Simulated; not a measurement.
**Polarity and tunnelling in Mg/BP/ZrB2**

Wanted: the change of resistance of Mg/BP/ZrB2 with the barrier's polarity. The lower electrode is Mg hcp(0001), the upper one ZrB2 AlB2(0001); the barrier is BP zinc blende(111) (whole bilayers). In the first transport cell, after relaxation, the nearest pair of electrode and barrier is Mg–P at 2.58 Å, along the normal, at the lower face and B–P at 2.94 Å, along the normal, too long for a bond, at the upper one. A gap without bonds adds to the barrier. All share a net of side 3.204 Å, which strains the lower electrode by +0.4 %, the upper one by +0.8 % and the barrier by -0.4 %, against typed lattice constants near PBE's. The first steps treat the bulk electrodes alone.

Program: an electronic-structure code. Level of theory: PBE DFT, plane waves, PAW files, in the first sound run; inputs show where later runs differ. Results are calculated unless marked as measured.

This is a report of a sequence of runs, with most program output left out.

### 1. The structure

The structure is hexagonal, space group P6_3/mmc (No. 194). The conventional cell has a = 3.204 Å, b = 3.204 Å, c = 5.174 Å, α = 90.00°, β = 90.00°, γ = 120.00°. Mg has 12 Mg at 3.18 to 3.20 Å nearest.

### 2. The strained electrode, 2 atoms, electrode Mg hcp(0001)

The electrode is held to the junction's net and relaxed along the normal; its spacing is used for the ideal lead layers.

File input.yaml:

```yaml
crystal:
  lattice:
    - [3.204, 0.0, 0.0]
    - [-1.602, 2.7747453937, 0.0]
    - [0.0, 0.0, 5.1740557994]
  atoms:
    - { symbol: Mg, position: [0.0, 0.0, 0.0] }
    - { symbol: Mg, position: [0.3333333333, 0.6666666667, 0.5] }
kpoints:
  mp_grid: { grid: [12, 12, 6] }
scf:
  occupations: { method: fermi_dirac, width: 0.1 }
  max_iter: 150
hamiltonian:
  xc: pbe
relax:
  f_tol: 0.01
  max_steps: 40
  cell: { fix: [a, b, angles] }
```

Started as:

```
dft run input.yaml --threads 4 --pin off --max-ram 10240MiB --backend cpu --events-out ev --progress --plain --runs-dir out
```

The job ended after 2 s (4 threads of Arm Neoverse V1, shared host; peak memory 0.33 GiB; 7 s of CPU time).

The steps of the relaxation:

| step | energy less that of the first step (eV) | largest force component (eV/Å) | pressure (GPa) | volume (Å³) |
| --- | --- | --- | --- | --- |
| 1 | 0.0000 | 0.0000 | -0.05 | 46.00 |
| 2 | -0.0001 | 0.0000 | 0.02 | 45.91 |
| 3 | -0.0001 | 0.0000 | 0.05 | 45.88 |
| 4* | -0.0001 | 0.0000 | 0.05 | 45.88 |

Relaxation steps marked * repeat the geometry before them on a plane-wave basis chosen anew for their cell, so energy and pressure can jump there.

Forces are held to the 24 operations that the run works with; a distortion that breaks them can't arise in this run.

| conventional cell, symmetrised | before | after | change |
| --- | --- | --- | --- |
| a (Å) | 3.204 | 3.204 | -0.0 % |
| b (Å) | 3.204 | 3.204 | -0.0 % |
| c (Å) | 5.174 | 5.160 | -0.3 % |
| volume (Å³/atom) | 23.00 | 22.94 | -0.3 % |

The relaxed structure:

```
Mg
1.0
     3.20400    0.00000    0.00000
    -1.60200    2.77475    0.00000
     0.00000    0.00000    5.16048
Mg
2
Direct
  0.00000 0.00000 0.00000
  0.33333 0.66667 0.50000
```

Numbers from this step:

```
free energy  : -3847.6227 eV
Fermi energy : 5.628 eV
pressure     : 0.04648 GPa
```

### 3. The strained electrode, 3 atoms, electrode ZrB2 AlB2(0001)

System of this step: ZrB2. Symmetry: P6/mmm, No. 191, hexagonal system. The conventional cell has a = 3.204 Å, b = 3.204 Å, c = 3.531 Å, α = 90.00°, β = 90.00°, γ = 120.00°. Zr has 12 B at 2.56 Å nearest. Nearest to B lie 3 B at 1.85 Å and 6 Zr at 2.56 Å. Farther neighbours are not listed.

input.yaml, the sections that differ from step 2:

```yaml
crystal:
  lattice:
    - [3.204, 0.0, 0.0]
    - [-1.602, 2.7747453937, 0.0]
    - [0.0, 0.0, 3.531245283]
  atoms:
    - { symbol: Zr, position: [0.0, 0.0, 0.0] }
    - { symbol: B, position: [0.3333333333, 0.6666666667, 0.5] }
    - { symbol: B, position: [0.6666666667, 0.3333333333, 0.5] }
kpoints:
  mp_grid: { grid: [12, 12, 9] }
# scf, hamiltonian, relax: as in step 2
```

Run time: 2.3 s. Hardware: 4 threads; peak memory 0.35 GiB.

Relaxation path:

| step | energy less that of the first step (eV) | largest force component (eV/Å) | pressure (GPa) | volume (Å³) |
| --- | --- | --- | --- | --- |
| 1 | 0.0000 | 0.0000 | -4.22 | 31.39 |
| 2 | -0.0002 | 0.0000 | -3.27 | 31.25 |
| 3 | -0.0003 | 0.0000 | -3.74 | 31.32 |
| 4* | -0.0002 | 0.0000 | -3.75 | 31.32 |

Relaxation steps marked * repeat the geometry before them on a plane-wave basis chosen anew for their cell, so energy and pressure can jump there.

The run keeps the 24 symmetry operations that it works with, so distortions that break them were not tested.

| conventional cell, symmetrised | before | after | change |
| --- | --- | --- | --- |
| a (Å) | 3.204 | 3.204 | -0.0 % |
| b (Å) | 3.204 | 3.204 | -0.0 % |
| c (Å) | 3.531 | 3.523 | -0.2 % |
| volume (Å³/atom) | 10.46 | 10.44 | -0.2 % |

Final coordinates:

```cif
data_structure
_symmetry_space_group_name_H-M 'P 1'
_symmetry_Int_Tables_number 1
_cell_length_a 3.2040
_cell_length_b 3.2040
_cell_length_c 3.5234
_cell_angle_alpha 90.000
_cell_angle_beta 90.000
_cell_angle_gamma 120.000
_cell_volume 31.32
loop_
_atom_site_label
_atom_site_type_symbol
_atom_site_fract_x
_atom_site_fract_y
_atom_site_fract_z
_atom_site_occupancy
Zr1 Zr 0.00000 0.00000 0.00000 1
B2 B 0.33333 0.66667 0.50000 1
B3 B 0.66667 0.33333 0.50000 1
```

This step gave:

```yaml
free_energy: -4498.7166 eV
fermi_energy: 15.52 eV
pressure: -3.749 GPa
```

The cell shrank by 0.2 % in volume.

### 4. Relaxation, box 41.3 Å, polarity P face on the lower electrode

System of this step: Mg/BP/ZrB2. The cell holds 18 atoms: 4 Mg, 4 P, 8 B and 2 Zr. Its edges and angles: a = 3.204 Å, b = 3.204 Å, c = 41.250 Å, α = 90.0°, β = 90.0°, γ = 120.0°. Vacuum lies along c.

The starting distances are typed guesses, too rough for a quantity that is exponential in distance. A short slab in vacuum serves: only the barrier and the layers next to it are taken over, and later cells can add or drop layers in the barrier's middle. The dipole correction removes the field that unlike faces would set up across the vacuum.

File input.yaml:

```yaml
crystal:
  lattice:
    - [3.204, 0.0, 0.0]
    - [-1.602, 2.7747453937, 0.0]
    - [0.0, 0.0, 41.2502904751]
  atoms:
    - { symbol: Mg, position: [0.33333333, 0.66666667, 0.1939380283] }
    - { symbol: Mg, position: [0.0, 0.0, 0.2566534145] }
    - { symbol: Mg, position: [0.33333333, 0.66666667, 0.3193688007] }
    - { symbol: Mg, position: [0.0, 0.0, 0.382084187] }
    - { symbol: P, position: [0.0, 0.0, 0.4434170884] }
    - { symbol: B, position: [0.33333333, 0.66666667, 0.4593840414] }
    - { symbol: P, position: [0.33333333, 0.66666667, 0.5072849005] }
    - { symbol: B, position: [0.66666667, 0.33333333, 0.5232518535] }
    - { symbol: P, position: [0.66666667, 0.33333333, 0.5711527126] }
    - { symbol: B, position: [0.0, 0.0, 0.5871196656] }
    - { symbol: P, position: [0.0, 0.0, 0.6350205247] }
    - { symbol: B, position: [0.33333333, 0.66666667, 0.6509874777] }
    - { symbol: B, position: [0.66666667, 0.33333333, 0.6776539566] }
    - { symbol: B, position: [0.0, 0.0, 0.6776539566] }
    - { symbol: Zr, position: [0.33333333, 0.66666667, 0.7204566283] }
    - { symbol: B, position: [0.66666667, 0.33333333, 0.7632593] }
    - { symbol: B, position: [0.0, 0.0, 0.7632593] }
    - { symbol: Zr, position: [0.33333333, 0.66666667, 0.8060619717] }
kpoints:
  mp_grid: { grid: [8, 8, 1] }
scf:
  occupations: { method: fermi_dirac, width: 0.1 }
  max_iter: 150
hamiltonian:
  xc: pbe
efield:
  axis: 3
  dipole_correction: true
relax:
  f_tol: 0.04
  max_steps: 90
output:
  forces: true
```

Elapsed: 59 s, on 4 threads; peak memory 0.96 GiB; 3.8 min of CPU time.

Step by step:

| step | energy less that of the first step (eV) | largest force component (eV/Å) |
| --- | --- | --- |
| 1 | 0.0000 | 5.0038 |
| 2 | -0.6651 | 3.9059 |
| 3 | -1.5853 | 1.8143 |
| 4 | -2.3406 | 1.3032 |
| 5 | -2.7882 | 0.7516 |
| 6 | -3.0385 | 0.6089 |
| 7 | -3.1370 | 0.5692 |
| 8 | -3.1364 | 0.4819 |
| 9 | -3.1634 | 0.0906 |
| 10 | -3.1646 | 0.0258 |

Relaxation step 8 was tried and not accepted.

The run keeps the 6 symmetry operations that it works with, so distortions that break them were not tested.

The atoms that moved most (Å):

| atom | dx | dy | dz | length |
| --- | --- | --- | --- | --- |
| B14 | 0.000 | 0.000 | 0.823 | 0.823 |
| B13 | 0.000 | 0.000 | 0.798 | 0.798 |
| B16 | 0.000 | 0.000 | 0.739 | 0.739 |
| B17 | 0.000 | 0.000 | 0.735 | 0.735 |
| Zr15 | 0.000 | 0.000 | 0.731 | 0.731 |
| Zr18 | 0.000 | 0.000 | 0.650 | 0.650 |
| B12 | 0.000 | 0.000 | -0.523 | 0.523 |
| Mg4 | 0.000 | 0.000 | -0.425 | 0.425 |

Numbers from this step:

| Item | Value |
| --- | --- |
| free energy | -20336.6046 eV |
| Fermi energy | 5.073 eV |

The largest force component on a free atom ends at 0.026 eV/Å. At one or more of this run's solves the program warned of density in the dipole ramp over its bound, where dipole, forces and levels can be off.

### 5. The open system: T(E), polarity P face on the lower electrode, gap between the electrodes 13.43 Å

This step: PBE DFT, plane waves, PAW files; ballistic transmission by layer matching between semi-infinite leads.

System of this step: Mg/BP/ZrB2. The cell holds 36 atoms: 11 Mg, 4 P, 16 B and 5 Zr. Its edges and angles: a = 3.204 Å, b = 3.204 Å, c = 70.681 Å, α = 90.0°, β = 90.0°, γ = 120.0°. Regions: left electrode, 11 atoms (11 Mg); barrier, 8 atoms (4 P and 4 B); right electrode, 17 atoms (12 B and 5 Zr). Vacuum lies along c.

The relaxed core is set between ideal electrode layers (this cell holds 8 atomic planes between the electrodes; where that differs from the relaxed slab, whole periods were copied in or cut out without a new relaxation), which the solver continues as semi-infinite leads. A wide energy window on a coarse mesh (12×12) shows where the Fermi level lies against the barrier's bands; the projected density of states shows how far the metals' states reach in.

File input.yaml:

```yaml
crystal:
  lattice:
    - [3.204, 0.0, 0.0]
    - [-1.602, 2.7747453937, 0.0]
    - [0.0, 0.0, 70.6810276478]
  atoms:
    - { symbol: Mg, position: [0.0, 0.0, 0.0990364774] }
    - { symbol: Mg, position: [0.33333333, 0.66666667, 0.1355418949] }
    - { symbol: Mg, position: [0.0, 0.0, 0.1720473124] }
    - { symbol: Mg, position: [0.33333333, 0.66666667, 0.2085527299] }
    - { symbol: Mg, position: [0.0, 0.0, 0.2450581474] }
    - { symbol: Mg, position: [0.33333333, 0.66666667, 0.2815635649] }
    - { symbol: Mg, position: [0.0, 0.0, 0.3180689824] }
    - { symbol: Mg, position: [0.33333333, 0.66666667, 0.3545743999] }
[... 24 atom lines left out ...]
    - { symbol: B, position: [0.0, 0.0, 0.8511141304] }
    - { symbol: Zr, position: [0.33333333, 0.66666667, 0.8760388265] }
    - { symbol: B, position: [0.66666667, 0.33333333, 0.9009635226] }
    - { symbol: B, position: [0.0, 0.0, 0.9009635226] }
kpoints:
  mp_grid: { grid: [12, 12, 1] }
scf:
  occupations: { method: fermi_dirac, width: 0.1 }
  max_iter: 150
hamiltonian:
  xc: pbe
output:
  transmission:
    kmesh: [12, 12]
    e_range: [-3, 3]
    de: 0.1
    leads: [[4, 6], [27, 30]]
  dos: { projected: true, e_range: [-6, 5], de: 0.05 }
  write_potential: true
  write_density: true
  volumetric_format: npy
  elf: true
```

It took 3.5 min on 4 threads; peak memory 3.3 GiB; 14 min of CPU time.

This step gave:

* free energy: -47611.9200 eV
* Fermi energy: 6.794 eV
* level to which the leads are filled: 0 eV from the Fermi level
* transmission at the Fermi level (a spin, zone mean): 0.03575
* channels of the lower lead: 0.7986
* channels of the upper lead: 0.3403
* potential step in the lower lead: 24.9 meV
* potential step in the upper lead: 127.3 meV

One spin. Transmission, zone mean against energy, zero at the Fermi level:

| energy (eV) | transmission, zone mean |
| --- | --- |
| -3.00 | 0.192 |
| -2.70 | 0.0652 |
| -2.40 | 0.0476 |
| -2.10 | 0.0557 |
| -1.90 | 0.0904 |
| -1.60 | 0.179 |
| -1.30 | 0.0982 |
| -1.00 | 0.0561 |
| -0.80 | 0.0837 |
| -0.70 | 0.0390 |
| -0.40 | 0.0419 |
| -0.10 | 0.0375 |
| 0.00 | 0.0358 |
| 0.10 | 0.0345 |
| 0.40 | 0.0168 |
| 0.70 | 0.0181 |
| 1.00 | 0.0149 |
| 1.30 | 0.0160 |
| 1.60 | 0.00798 |
| 1.90 | 0.0407 |
| 2.10 | 0.104 |
| 2.20 | 0.109 |
| 2.40 | 0.161 |
| 2.50 | 0.304 |
| 2.70 | 0.227 |
| 3.00 | 0.332 |

One spin. Table of open channels, zone mean by energy, zero at the Fermi level:

| energy (eV) | lower lead | upper lead |
| --- | --- | --- |
| -3.00 | 0.757 | 1.15 |
| -2.80 | 0.757 | 0.549 |
| -2.60 | 0.840 | 0.299 |
| -2.40 | 0.840 | 0.694 |
| -2.20 | 0.840 | 0.771 |
| -2.00 | 0.965 | 0.708 |
| -1.80 | 0.965 | 0.812 |
| -1.60 | 1.04 | 0.729 |
| -1.30 | 1 | 0.604 |
| -1.10 | 1.01 | 0.604 |
| -0.90 | 1.01 | 0.646 |
| -0.70 | 0.715 | 0.632 |
| -0.50 | 0.840 | 0.424 |
| -0.30 | 0.840 | 0.257 |
| -0.10 | 0.965 | 0.257 |
| 0.00 | 0.799 | 0.340 |
| 0.10 | 0.924 | 0.340 |
| 0.30 | 0.896 | 0.340 |
| 0.50 | 1.06 | 0.479 |
| 0.70 | 1.27 | 0.688 |
| 0.90 | 1.35 | 0.771 |
| 1.10 | 1.23 | 0.993 |
| 1.30 | 1.27 | 1.12 |
| 1.60 | 1.26 | 1.45 |
| 1.80 | 1.30 | 1.69 |
| 2.00 | 1.34 | 1.65 |
| 2.20 | 1.42 | 1.81 |
| 2.40 | 1.55 | 1.78 |
| 2.60 | 1.51 | 2.06 |
| 2.80 | 1.49 | 1.97 |
| 3.00 | 1.44 | 1.97 |

Transmission over k1 and k2. At 0.0000 eV from the Fermi level.

Ten even steps from '_' (0.000) to '@' (0.544):
```
________________________
________________________
________________________
__________**____________
________**####**________
__________##@@##________
__________**####**______
______________**________
________________________
________________________
________________________
________________________
```
Columns: k1 (b1) from -0.5 to 0.417; rows upwards: k2 (b2) from -0.5 to 0.417.

Open channels of the lower lead over k1 and k2. At 0.0000 eV from the Fermi level.

Ten even steps from '_' (0.00) to '@' (3.00):
```
**__--------__****____**
__----______----____@@__
----____----____----____
__--__----------__--__**
**--__------------__--**
**__--__----------__--__
****--__------------__--
__**__--__----------__--
--____----____----____--
____@@____----______----
****____****__--------__
****__--__******__--__**
```
Columns: k1 (b1) from -0.5 to 0.417; rows upwards: k2 (b2) from -0.5 to 0.417.

Open channels of the upper lead over k1 and k2. At 0.0000 eV from the Fermi level.

Ten even steps from '_' (0.00) to '@' (2.00):
```
________________++____++
++______@@______++______
________________________
++__@@____@@____@@__++++
________@@++++@@________
__________++++++________
__________@@++++@@______
++++++__@@____@@____@@__
________________________
++______++______@@______
__++____++______________
____++__++______++__++__
```
Columns: k1 (b1) from -0.5 to 0.417; rows upwards: k2 (b2) from -0.5 to 0.417.

Projected DOS an atom over height of the atomic layer and energy from the Fermi level. Layers: Mg Mg Mg Mg Mg Mg Mg Mg Mg Mg Mg P B P B P B P B B2 Zr B2 Zr B2 Zr B2 Zr B2 Zr B2; projections on atoms miss part of the total, and the computed bands can run out at the top of the range; a column is the mean of 2 neighbouring layers, the last of those left over.

Ten even steps from '_' (0.02 states/eV) to '@' (0.93 states/eV), each cell a mean:
```
__________..------..++**##**++
__________::==++==::##%%%%%%##
__________..--====--##%%######
__________..------::******++**
__________..::::::::++++****++
__________......::::==++++++==
________________....--======--
..______..________....--==::::
............______--..........
............______##::......==
......__....______::::....::##
..........::..____--::......==
::::::::::--::....--::------++
----::::--==--::..----======--
--::::::::**++==::::******##@@
----::----======----####****==
::::::--::==++**==--++######==
::::::::::==++++++==========::
::::::::::--====**--========::
::::::::::--====++----------::
..........::--====--::::::::::
..::..::::::--====::..::::..::
```
Columns: height of the atomic layer (Å) from 8.29 to 62.8 (not evenly spaced); rows upwards: energy from the Fermi level (eV) from -6 to 5.

Valence density in the ca plane at fractional y = 0.667, with atoms of Mg and B and P and Zr within 0.2 Å of it. It is the smooth field of the valence electrons, not physical close to the nuclei.

Values in e/Å³, 5 rows by 16 columns, each cell a mean:
```
 0  0  0  0  0  0  0  0  0  0  0  0  0  0  1  1
 0  0  0  0  0  0  0  0  0  0  0  0  0  0  0  0
 0  0  0  0  6  0  0  0  0  0  1  1  1  0  0  0
 0  0  0  1 12  0  0  0  0  0  1  1  0  0  0  0
 0  0  0  0  0  0  0  0  0  0  0  0  1  0  0  0
```
Columns run along c (16.0 Å, from fractional 0.37 to 0.59 of the cell), rows up along a (3.2 Å). Atoms in or near the plane, at fractional coordinates: Mg at (0.43, 0.33), B at (0.51, 0.33), P at (0.54, 0.33).

ELF in the ca plane at fractional y = 0.667, with atoms of Mg and B and P and Zr within 0.2 Å of it. It is the smooth field of the valence electrons, not physical close to the nuclei.

Ten even steps from '0' (0.03) to '9' (0.93), each cell a mean:
```
33469996434676411589985211368886411247888631
33469997434566411589986311368887421247888631
42247874224788631367752222136764223224676312
41013331013787641123312677512331377731332157
41000000002421242000005746821111774761111375
41000000002310132000006735830112762671110385
41012221013676642112213778512321477741232158
42246764224788631256652233125653134313665213
```
Columns run along c (16.0 Å, from fractional 0.55 to 0.78 of the cell), rows up along a (3.2 Å). Atoms in or near the plane, at fractional coordinates: B at (0.62, 0.33), Zr at (0.68, 0.33), Zr at (0.73, 0.33), Zr at (0.78, 0.33).

Electrostatic potential energy in the ca plane at fractional y = 0.667, with atoms of Mg and B and P and Zr within 0.2 Å of it. With pseudopotentials it is smooth inside the atoms' cores, unlike the true potential.

Values in eV, 5 rows by 16 columns, each cell a mean:
```
  8   1   4   8   7   8   2   4   7  -1   8   8   5   7   0   2
  7   4   6   6   3   7   4   5   8   3   6   5   2   7   3   5
  6   8   8  -3 -32   4   8   8   9  -7 -16 -20 -28   7   8   9
  5   8   8  -8 -43   2   8   9   9 -15 -26 -28 -36   7   9   9
  7   5   7   4  -6   6   5   6   9   2   2  -2  -6   8   5   7
```
Columns run along c (16.0 Å, from fractional 0.37 to 0.59 of the cell; values clipped at the 3rd and 97th percentile), rows up along a (3.2 Å). Atoms in or near the plane, at fractional coordinates: Mg at (0.43, 0.33), B at (0.51, 0.33), P at (0.54, 0.33).

At the Fermi level the transmission is 0.036, as a zone mean for one spin on this coarse mesh. At the Fermi level the layers of this cell's barrier hold from 0.023 to 0.79 states an eV and atom. In the worse lead the potential repeats within 127 meV, which the program flags as too much for a lead, so G carries that doubt.

[end of part 1 of 3]

[Logs are printed without paths, hosts, clocks, repeated set-up lines and the standing remarks that a program may print on its own settings, such as how far it seeks lower states.]

[Hosts, paths, dates, database ids (printed as entryN), source tags and the programs' standing remarks are cut or masked in the printed files.]
